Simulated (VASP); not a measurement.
# Mg2ZnO3 (Cmc2_1) in VASP: band structure with PBE

Aim: the band structure of Mg2ZnO3 with PBE.

Program: VASP 6.6.1. These are calculated values, not measurements. Logs are shortened: lines on timing, memory, paths and dates and some standing lists are left out, and cuts for length are marked.

## 1. Starting point

Symmetry: Cmc2_1, No. 36, orthorhombic system. The conventional cell has a = 9.872 Å, b = 5.702 Å, c = 5.214 Å, α = 90.00°, β = 90.00°, γ = 90.00°. Mg (site symmetry 1) is surrounded by 4 O at 1.98 to 2.00 Å. Zn (site symmetry m) is surrounded by 4 O at 2.01 to 2.02 Å. O (site symmetry 1) is surrounded by 3 Mg at 1.99 to 2.00 Å and 1 Zn at 2.01 Å. Around O (site symmetry m) lie 2 Mg at 1.98 Å and 2 Zn at 2.01 to 2.02 Å.

The cell was built by a generator and needn't be a form met in nature.

## 2. Band structure, PBE

Input file POSCAR:

```
Mg2ZnO3
1.0
    4.9361200000     -2.8509400000      0.0000000000
    4.9361200000      2.8509400000      0.0000000000
    0.0000000000      0.0000000000      5.2144700000
Mg Zn O
4 2 6
Direct
    0.8341610000      0.4988120000      0.4995100000
    0.4988120000      0.8341610000      0.9995100000
    0.1658390000      0.5011880000      0.9995100000
    0.5011880000      0.1658390000      0.4995100000
    0.1679180000      0.8320820000      0.4964930000
    0.8320820000      0.1679180000      0.9964930000
    0.5045570000      0.8324910000      0.3823090000
    0.1675090000      0.4954430000      0.3823090000
    0.8313330000      0.1686670000      0.3848060000
    0.8324910000      0.5045570000      0.8823090000
    0.4954430000      0.1675090000      0.8823090000
    0.1686670000      0.8313330000      0.8848060000
```

Input file INCAR.step1:

```
  ALGO = Fast
  EDIFF = 1E-7
  ENCUT = 520
  GGA = PE
  ISIF = 2
  ISMEAR = 0
  KPAR = 2
  LASPH = T
  LCHARG = T
  LREAL = F
  LWAVE = F
  NELM = 100
  PREC = Accurate
  SIGMA = 0.03
```

Input file KPOINTS.step1:

```
k-points
0
Gamma
  6 6 6
```

Input file INCAR.step2:

```
  ALGO = Fast
  EDIFF = 1E-7
  ENCUT = 520
  GGA = PE
  ICHARG = 11
  ISIF = 2
  ISMEAR = 0
  KPAR = 2
  LASPH = T
  LCHARG = F
  LREAL = F
  LWAVE = F
  NELM = 100
  PREC = Accurate
  SIGMA = 0.05
```

Input file KPOINTS.step2:

```
path GXSRAZGYX1A1TY,ZT
10
line-mode
reciprocal
 0.0000000000  0.0000000000  0.0000000000  G
 0.3333959087 -0.3333959087  0.0000000000  X

 0.3333959087 -0.3333959087  0.0000000000  X
 0.0000000000 -0.5000000000  0.0000000000  S

 0.0000000000 -0.5000000000  0.0000000000  S
 0.0000000000 -0.5000000000 -0.5000000000  R

 0.0000000000 -0.5000000000 -0.5000000000  R
 0.3333959087 -0.3333959087 -0.5000000000  A

 0.3333959087 -0.3333959087 -0.5000000000  A
 0.0000000000  0.0000000000 -0.5000000000  Z

 0.0000000000  0.0000000000 -0.5000000000  Z
 0.0000000000  0.0000000000  0.0000000000  G

 0.0000000000  0.0000000000  0.0000000000  G
-0.5000000000 -0.5000000000  0.0000000000  Y

-0.5000000000 -0.5000000000  0.0000000000  Y
-0.3333959087 -0.6666040913  0.0000000000  X1

-0.3333959087 -0.6666040913  0.0000000000  X1
-0.3333959087 -0.6666040913 -0.5000000000  A1

-0.3333959087 -0.6666040913 -0.5000000000  A1
-0.5000000000 -0.5000000000 -0.5000000000  T

-0.5000000000 -0.5000000000 -0.5000000000  T
-0.5000000000 -0.5000000000  0.0000000000  Y

 0.0000000000  0.0000000000 -0.5000000000  Z
-0.5000000000 -0.5000000000 -0.5000000000  T
```

Potentials or basis: VASP PAW PBE potentials, release 64 (Mg, Zn, O).

Command:

```bash
cat potpaw_PBE.64/Mg/POTCAR potpaw_PBE.64/Zn/POTCAR potpaw_PBE.64/O/POTCAR > POTCAR
cp INCAR.step1 INCAR
cp KPOINTS.step1 KPOINTS
mpirun -np 2 vasp_std > vasp.out
cp INCAR.step2 INCAR
cp KPOINTS.step2 KPOINTS
mpirun -np 2 vasp_std > vasp.out
```

OUTCAR:

```text
EDIFF = 1E-7
   ENCUT = 520
   GGA = PE
   ICHARG = 11
   ISIF = 2
   ISMEAR = 0
   LASPH = T
   LREAL = F
   NELM = 100
   PREC = Accurate

 ion  position               nearest neighbor table
   1  0.834  0.499  0.500-   9 1.98   8 1.99   7 1.99  10 2.00   6 3.21   3 3.22   3 3.22   2 3.23
                             2 3.23   6 3.23   4 3.29   5 3.29   5 3.29   5 3.29   4 3.29   4 3.29
   2  0.499  0.834  1.000-  12 1.98  11 1.99  10 1.99   7 2.00   5 3.21   4 3.22   4 3.22   1 3.23
                             1 3.23   5 3.23   3 3.29   6 3.29   6 3.29   6 3.29   3 3.29   3 3.29
   3  0.166  0.501  1.000-  12 1.98  10 1.99  11 1.99   8 2.00   5 3.21   1 3.22   1 3.22   4 3.23
                             4 3.23   5 3.23   2 3.29   6 3.29   6 3.29   6 3.29   2 3.29   2 3.29
   4  0.501  0.166  0.500-   9 1.98   7 1.99   8 1.99  11 2.00   6 3.21   2 3.22   2 3.22   3 3.23
                             3 3.23   6 3.23   1 3.29   5 3.29   5 3.29   5 3.29   1 3.29   1 3.29
   5  0.168  0.832  0.496-   9 2.01   8 2.01   7 2.01  12 2.02   2 3.21   3 3.21   2 3.23   3 3.23
                             1 3.29   4 3.29   1 3.29   4 3.29   1 3.29   4 3.29
   6  0.832  0.168  0.996-  12 2.01  11 2.01  10 2.01   9 2.02   1 3.21   4 3.21   1 3.23   4 3.23
                             2 3.29   3 3.29   3 3.29   2 3.29   3 3.29   2 3.29
   7  0.505  0.832  0.382-   4 1.99   1 1.99   2 2.00   5 2.01
   8  0.168  0.495  0.382-   1 1.99   4 1.99   3 2.00   5 2.01
   9  0.831  0.169  0.385-   1 1.98   4 1.98   5 2.01   6 2.02
  10  0.832  0.505  0.882-   3 1.99   2 1.99   1 2.00   6 2.01
  11  0.495  0.168  0.882-   2 1.99   3 1.99   4 2.00   6 2.01
  12  0.169  0.831  0.885-   2 1.98   3 1.98   6 2.01   5 2.02

  LATTYP: Found a base centered orthorhombic cell.
 ALAT       =     5.7018800000
 B/A-ratio  =     1.7314008713
 C/A-ratio  =     0.9145176679

  Lattice vectors:

 A1 = (  -4.9361200000,  -2.8509400000,   0.0000000000)
 A2 = (   4.9361200000,  -2.8509400000,   0.0000000000)
 A3 = (   0.0000000000,   0.0000000000,   5.2144700000)

Analysis of symmetry for initial positions (statically):
=====================================================================
 Subroutine PRICEL returns:
 Original cell was already a primitive cell.

 Routine SETGRP: Setting up the symmetry group for a
 base centered orthorhombic supercell.

 Subroutine GETGRP returns: Found  4 space group operations
 (whereof  2 operations were pure point group operations)
 out of a pool of  8 trial point group operations.

The static configuration has the point symmetry C_1h.
 The point group associated with its full space group is C_2v.

Analysis of symmetry for dynamics (positions and initial velocities):
=====================================================================
 Subroutine PRICEL returns:
[... 139 lines left out ...]
   EMIN   =  10.00;   EMAX   =-10.00  energy-range for DOS
   EFERMI =   0.00;   METHOD = LEGACY
   ISMEAR =     0;   SIGMA  =   0.05  broadening in eV -4-tet -1-fermi 0-gaus
   EFERMI_NEDOS =   21; number of points for ismear=-14 and -15
   IALGO  =     68    algorithm
   IMIX   =      4    mixing-type and parameters
     AMIX     =   0.40;   BMIX     =  1.00
     AMIX_MAG =   1.60;   BMIX_MAG =  1.00
  volume/ion in A,a.u.               =      12.23        82.53
  Fermi-wavevector in a.u.,A,eV,Ry     =   1.266795  2.393896 21.834230  1.604771
  Thomas-Fermi vector in A             =   2.399977
   LORBIT       =      0    0 simple, 1 ext, 2 COOP (PROOUT), +10 PAW based schemes
   GGA     = PE    functional components
   LHFCALC =     F    Hartree Fock is set to
   AEXX    =    0.0000 exact exchange contribution
   IVDW    =     0    specifies the selected vdW correction
   LEPSILON=     F    determine dielectric tensor
   LRPA    =     F    only Hartree local field effects (RPA)
 non-spin polarized calculation
 RMM-DIIS sequential band-by-band and
 Gauss-broadening in eV      SIGMA  =   0.05
  energy-cutoff  :      520.00
  volume of cell :      146.76
 maximum number of plane-waves:      3981

 number of electron      68.0000035 magnetization

 Free energy of the ion-electron system (eV)
  ---------------------------------------------------
  ext. energy  EPLUGINS =         0.00000000
  ---------------------------------------------------
  free energy    TOTEN  =       -64.94813511 eV

  energy without entropy =      -64.94813511  energy(sigma->0) =      -64.94813511

 E-fermi :   1.0900     XC(G=0):  -9.9770

 val. band max:        0.8465602730   @ k =   0.0000   0.0000   0.0000
 cond. band min:       3.3460510426   @ k =   0.0000   0.0000   0.0000
 fundamental gap:      2.4994907695
 Fermi energy:         1.0900116943

 k-point     1 :       0.0000    0.0000    0.0000
  band No.  band energies     occupation
      1     -15.7700      2.00000
      2     -15.1189      2.00000
      3     -15.0308      2.00000
      4     -14.9907      2.00000
      5     -14.9415      2.00000
      6     -14.9380      2.00000
[... 1045 lines left out ...]
     40       8.9780      0.00000
     41       9.6635      0.00000

 [... further k-points ...]
[... 5 lines left out ...]
  --------------------------------------------------------------------------------------
  -------------------------------------------------------------------------------------
  Total        1.3452711      0.3663486      0.6284813      0.0000000      0.0000000      0.0000000
  in kB       14.6860990      3.9993665      6.8610244      0.0000000      0.0000000      0.0000000
  external PRESSURE =       8.5154967 kB  Pullay stress =       0.0000000 kB

 VOLUME and BASIS-vectors are now :
 -----------------------------------------------------------------------------
  energy-cutoff  :      520.00
  volume of cell :      146.76
      direct lattice vectors                 reciprocal lattice vectors
     4.936120000 -2.850940000  0.000000000     0.101294134 -0.175380752  0.000000000
     4.936120000  2.850940000  0.000000000     0.101294134  0.175380752  0.000000000
     0.000000000  0.000000000  5.214470000     0.000000000  0.000000000  0.191774044

 POSITION                                       TOTAL-FORCE (eV/Angst)
 -----------------------------------------------------------------------------------
      6.57971     -0.95606      2.60468        -0.008801      0.012412     -0.010843
      6.57971      0.95606      5.21191        -0.008801     -0.012412     -0.010843
      3.29253      0.95606      5.21191         0.008801     -0.012412     -0.010843
      3.29253     -0.95606      2.60468         0.008801      0.012412     -0.010843
      4.93612      1.89349      2.58895         0.000000     -0.017511      0.016091
      4.93612     -1.89349      5.19618         0.000000      0.017511      0.016091
      6.59983      0.93492      1.99354         0.003977     -0.005453     -0.010489
      3.27241      0.93492      1.99354        -0.003977     -0.005453     -0.010489
      4.93612     -1.88922      2.00656         0.000000     -0.015419      0.026572
      6.59983     -0.93492      4.60077         0.003977      0.005453     -0.010489
      3.27241     -0.93492      4.60077        -0.003977      0.005453     -0.010489
      4.93612      1.88922      4.61379         0.000000      0.015419      0.026572
 -----------------------------------------------------------------------------------
    total drift:                                0.000001     -0.000000     -0.003698

  FREE ENERGIE OF THE ION-ELECTRON SYSTEM (eV)
  ---------------------------------------------------
  free  energy   TOTEN  =       -64.9481351148 eV

  energy  without entropy=      -64.9481351148  energy(sigma->0) =      -64.94813511
```

OUTCAR.step1:

```text
EDIFF = 1E-7
   ENCUT = 520
   GGA = PE
   ISIF = 2
[... 1329 lines left out ...]
      4.93612     -1.88922      2.00656         0.000000     -0.000291      0.004483
      6.59983     -0.93492      4.60077         0.003409      0.003021      0.003951
      3.27241     -0.93492      4.60077        -0.003409      0.003021      0.003951
      4.93612      1.88922      4.61379         0.000000      0.000291      0.004483
 -----------------------------------------------------------------------------------
    total drift:                                0.000001      0.000000     -0.002689

  FREE ENERGIE OF THE ION-ELECTRON SYSTEM (eV)
  ---------------------------------------------------
  free  energy   TOTEN  =       -65.0142194786 eV

  energy  without entropy=      -65.0142194786  energy(sigma->0) =      -65.01421948
```

OSZICAR.step1:

```text
N       E                     dE             d eps       ncg     rms          rms(c)
DAV:   1     0.679716435707E+03    0.67972E+03   -0.31781E+04  4264   0.182E+03
DAV:   2     0.227432265418E+02   -0.65697E+03   -0.62890E+03  4984   0.447E+02
[... 11 lines left out ...]
RMM:  14    -0.650142342352E+02   -0.78007E-04   -0.69436E-04  5077   0.119E-01    0.330E-02
RMM:  15    -0.650142215753E+02    0.12660E-04   -0.11235E-04  5144   0.601E-02    0.171E-02
RMM:  16    -0.650142182698E+02    0.33055E-05   -0.51421E-05  4988   0.318E-02    0.204E-03
RMM:  17    -0.650142192841E+02   -0.10144E-05   -0.79067E-06  5198   0.143E-02    0.250E-03
RMM:  18    -0.650142195667E+02   -0.28253E-06   -0.17687E-06  4601   0.592E-03    0.226E-03
RMM:  19    -0.650142194453E+02    0.12136E-06   -0.45173E-07  3893   0.329E-03    0.727E-04
RMM:  20    -0.650142194786E+02   -0.33289E-07   -0.10999E-07  3138   0.199E-03
   1 F= -.65014219E+02 E0= -.65014219E+02  d E =-.188436E-17
```

Wall time 4.7 min (2 MPI ranks of Intel Xeon 6975P-C (Granite Rapids), shared host); peak memory 0.65 GiB.

Results:

- Band gap on the k mesh: 2.50 eV, direct
- Band gap along the path: 2.50 eV, direct

Levels at the corners of the path, in eV from the valence-band top:
```
point  band 31  band 32  band 33  band 34  band 35  band 36  band 37  band 38
    Γ    -0.49    -0.09    -0.06     0.00     2.50     6.78     8.08     8.08
    X    -0.56    -0.29    -0.26    -0.17     5.20     5.73     6.04     8.10
    X    -0.56    -0.29    -0.26    -0.17     5.20     5.73     6.04     8.10
    S    -0.47    -0.36    -0.29    -0.23     4.96     5.34     7.37     7.51
    S    -0.47    -0.36    -0.29    -0.23     4.96     5.34     7.37     7.51
    R    -0.60    -0.60    -0.36    -0.36     6.09     6.09     6.56     6.56
    R    -0.60    -0.60    -0.36    -0.36     6.09     6.09     6.56     6.56
    A    -0.57    -0.57    -0.41    -0.41     6.08     6.08     6.66     6.66
    A    -0.57    -0.57    -0.41    -0.41     6.08     6.08     6.66     6.66
    Z    -0.26    -0.26    -0.22    -0.22     4.91     4.91     8.33     8.33
    Z    -0.26    -0.26    -0.22    -0.22     4.91     4.91     8.33     8.33
    Γ    -0.49    -0.09    -0.06     0.00     2.50     6.78     8.08     8.08
    Γ    -0.49    -0.09    -0.06     0.00     2.50     6.78     8.08     8.08
    Y    -0.57    -0.47    -0.22    -0.17     4.88     5.57     6.97     7.52
    Y    -0.57    -0.47    -0.22    -0.17     4.88     5.57     6.97     7.52
   X1    -0.56    -0.29    -0.26    -0.17     5.20     5.73     6.04     8.10
   X1    -0.56    -0.29    -0.26    -0.17     5.20     5.73     6.04     8.10
   A1    -0.57    -0.57    -0.41    -0.41     6.08     6.08     6.66     6.66
   A1    -0.57    -0.57    -0.41    -0.41     6.08     6.08     6.66     6.66
    T    -0.59    -0.59    -0.43    -0.43     6.07     6.07     6.67     6.67
    T    -0.59    -0.59    -0.43    -0.43     6.07     6.07     6.67     6.67
    Y    -0.57    -0.47    -0.22    -0.17     4.88     5.57     6.97     7.52
    Z    -0.26    -0.26    -0.22    -0.22     4.91     4.91     8.33     8.33
    T    -0.59    -0.59    -0.43    -0.43     6.07     6.07     6.67     6.67
```

Caveat: the log is that of the step along the path at fixed density, whose energy, stress, charges and moments have no meaning. As with any semilocal functional, this PBE gap is likely too small.
